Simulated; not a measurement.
# Structures of TlMo2: which is lowest?

Plane-wave DFT with scalar-relativistic PAW potentials, cutoff 420 eV, Γ-centred meshes chosen by cell and gap, Gaussian smearing with energies taken to zero width. Every cell was relaxed (cell and atoms) in a run of its own, within the symmetry of its start. Functional: PBE.

Relaxed structures (starts from databases or built by putting these elements on another compound's sites):
A. Fd-3m, 6 atoms in the computed cell, a = 7.660 Å; sites (symmetry × multiplicity) Tl -43m × 8, Mo .-3m × 16; start: built
B. P6/mmm, 3 atoms in the computed cell, a = 4.561 Å, c = 3.055 Å; sites (symmetry × multiplicity) Tl 6/mmm × 1, Mo -6m2 × 2; start: built

Problem. Rank them by energy. Could pressure change the order?

Solution.
| structure | group | E − E(lowest) (meV/atom) | V (Å³/atom) | gap on mesh (eV) |
| --- | --- | --- | --- | --- |
| A | Fd-3m | 0.0 | 18.73 | 0.00 |
| B | P6/mmm | 68 | 18.34 | 0.00 |

A is lowest, 68 meV/atom under B. The two lowest differ in volume by under 3 %, too little for a first-order estimate of what pressure does to that pair (other pairs aren't weighed here); with rigid cells even 3 % in favour of the higher one would need about 19 GPa. Other structures may lie lower than all of these, and vibrations aren't counted.

Spin-orbit coupling is left out, which matters for the bands of heavy elements. For Tl, Pb and Bi spin-orbit coupling shifts energies too.

Timing: of two timed runs behind this (PBE cell relaxation; inputs of 3 to 6 atoms), the shorter took 17 s of wall time and the longer 38 s, on one thread of Intel Xeon 6975P-C (Granite Rapids). Launch command: `dft run input.yaml --threads 1 --pin off --max-ram 2560MiB --backend cpu --events-out ev --progress --plain --runs-dir out`. The hosts were shared with other jobs. The program was a development build.
